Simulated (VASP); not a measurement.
Input of a VASP 6.6.1 run:

The input INCAR:

```
SYSTEM = EuO
  PREC = Accurate
  ENCUT = 600
  EDIFF = 1E-6
  ISMEAR = 0
  SIGMA = 0.05
  LREAL = .FALSE.
  LASPH = .TRUE.
  NELM = 200
  ALGO = Normal
  ISIF = 2
  LWAVE = .FALSE.
  LCHARG = .FALSE.
  ISPIN = 2
  MAGMOM = 7 -7 0 0
  LORBIT = 11
  LMAXMIX = 6
  LDAU = .TRUE.
  LDAUTYPE = 2
  LDAUL = 3 -1
  LDAUU = 6 0
  LDAUJ = 0 0
  LDAUPRINT = 1
  GGA = PE
  NBANDS = 35
  GGA_COMPAT = .FALSE.
```

File KPOINTS:

```
Automatic mesh
0
G
  6 6 4
  0 0 0
```

Contents of POSCAR:

```
EuO
1.0
    0.0000000000      2.5882963236     -2.5882963236
    0.0000000000      2.5882963236      2.5882963236
    5.1765926472      0.0000000000      0.0000000000
Eu O
2 2
Direct
    0.0000000000      0.0000000000      0.0000000000
    0.5000000000      0.5000000000      0.5000000000
    0.0000000000      1.0000000000      0.5000000000
    0.5000000000      1.5000000000      1.0000000000
```

Potentials or basis: VASP PAW PBE potentials, release 64 (Eu, O).

Command:

```sh
$ cat potpaw_PBE.64/Eu/POTCAR potpaw_PBE.64/O/POTCAR > POTCAR
$ mpirun -np 1 vasp_std > vasp.out
```

Problem. Estimate the net moment.

Solution. 0.00 μB per cell.

Problem. What does it give for the pressure?

Solution. 0.0 GPa.

Problem. What does it give for the site moments?

Solution. Eu +6.71, -6.71; O +0.03, -0.03 μB.

Eigenvalues of the final occupation matrices:
| site | spin | trace | eigenvalues |
| --- | --- | --- | --- |
| site 1 f | 1 | 6.82 | 0.97 0.97 0.97 0.98 0.98 0.98 0.98 |
| site 1 f | 2 | 0.02 | 0.00 0.00 0.00 0.00 0.00 0.00 0.00 |
| site 2 f | 1 | 0.02 | 0.00 0.00 0.00 0.00 0.00 0.00 0.00 |
| site 2 f | 2 | 6.82 | 0.97 0.97 0.97 0.98 0.98 0.98 0.98 |

Caveat: spin-orbit coupling is left out, which moves the levels of the heavy elements. The state reached can hang on the start; a lower one may exist.

**The experiment to reproduce.**

From a printed reference work, monograph, for a bulk crystal of EuO at 300 K: band gap 1.115 eV (optical).

Against the measured gap of EuO, 1.115 eV (optical; 300 K; a printed reference work, monograph), the calculated 0.50 eV is off by -0.62 eV. Spin-orbit coupling on Eu is left out. The value is that of PBE+U on a finite k mesh, which can miss the band edges, without temperature or zero-point motion.

Timing: the PBE+U single point behind this (4 atoms in its input) took 6 min (wall time) on one MPI rank of virtual AMD Turin. The host was shared with other jobs, which can slow a run.
